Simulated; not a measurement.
Computed with DFT PBE, scalar-relativistic, plane waves, PAW. Each cell gets a short relaxation within its symmetry: 420 eV, a coarse mesh through Γ, smearing of 0.2 eV, at most 16 steps to 0.08 eV/Å and 0.8 GPa. No spin polarisation. Energies are free energies per atom, good to about 0.1 eV/atom between metallic cells, end volumes are rough, and groups of ends are read at 0.1 Å.

Two unrelaxed guesses for RbZn₄As₃:

A.

```
CELL_PARAMETERS angstrom
4.65043 0.00000 0.00000
-2.32522 4.02739 0.00000
0.00000 0.00000 10.08380
ATOMIC_POSITIONS crystal
Rb 0.00000 0.00000 0.50000
Zn 0.33333 0.66667 0.50000
Zn 0.66667 0.33333 0.50000
Zn 0.00000 0.00000 0.82485
Zn 0.00000 0.00000 0.17515
As 0.50000 0.00000 0.00000
As 0.00000 0.50000 0.00000
As 0.50000 0.50000 0.00000
```

B.

```
CELL_PARAMETERS angstrom
3.59688 0.00000 0.00000
0.00000 3.59688 0.00000
0.00000 0.00000 12.93890
ATOMIC_POSITIONS crystal
Rb 0.00000 0.00000 0.12705
Zn 0.50000 0.00000 0.00512
Zn 0.50000 0.00000 0.49966
Zn 0.00000 0.50000 0.00512
Zn 0.00000 0.50000 0.49966
As 0.00000 0.00000 0.64284
As 0.50000 0.50000 0.35649
As 0.50000 0.50000 0.86405
```

Problem. Compare their energies before and after the relaxation.

Solution. As given, B is lower by 0.35 eV/atom. Relaxed, B is lower by 0.61 eV/atom, so the order holds. A goes from P6/mmm at 23.6 Å³/atom to P6/mmm at 30.7 Å³/atom and gains 0.66 eV/atom. B goes from P4mm at 20.9 Å³/atom to P4mm at 24.6 Å³/atom and gains 0.92 eV/atom. The closest pair in A goes from As–As at 2.33 Å to Zn–Zn at 2.44 Å. The closest pair in B goes from Rb–Zn at 2.39 Å to Zn–As at 2.46 Å. At the end: counting As atoms around Rb and Zn (those within 1.25 times the shortest such distance or 1.15 times the sum of covalent radii; a plus sign parts nearer from farther groups; the shortest distance is added where it is long for a bond; a slash parts the counts of unlike sites), A has Rb 12+12 from 5.3 Å, Zn 6 from 3.1 Å/6 from 4.8 Å and B has Rb 4, Zn 2/4. The lowest end among all the guesses of this search lies 0.25 eV/atom under the better of the two.

No dispersion correction is applied, so the spacing and binding between layers, chains or molecules are poorly described (P4mm), and this can change margins and order among such cells.

Cost: of two of the runs behind this (PBE cell relaxation; inputs of 8 atoms), the shorter took 1.7 min of wall time and the longer 4 min, on one thread of Arm Neoverse V1. Launch command: `dft run input.yaml --threads 1 --pin off --max-ram 2560MiB --backend cpu --events-out ev --progress --plain --runs-dir out`. The hosts were shared, and the program was a development build.
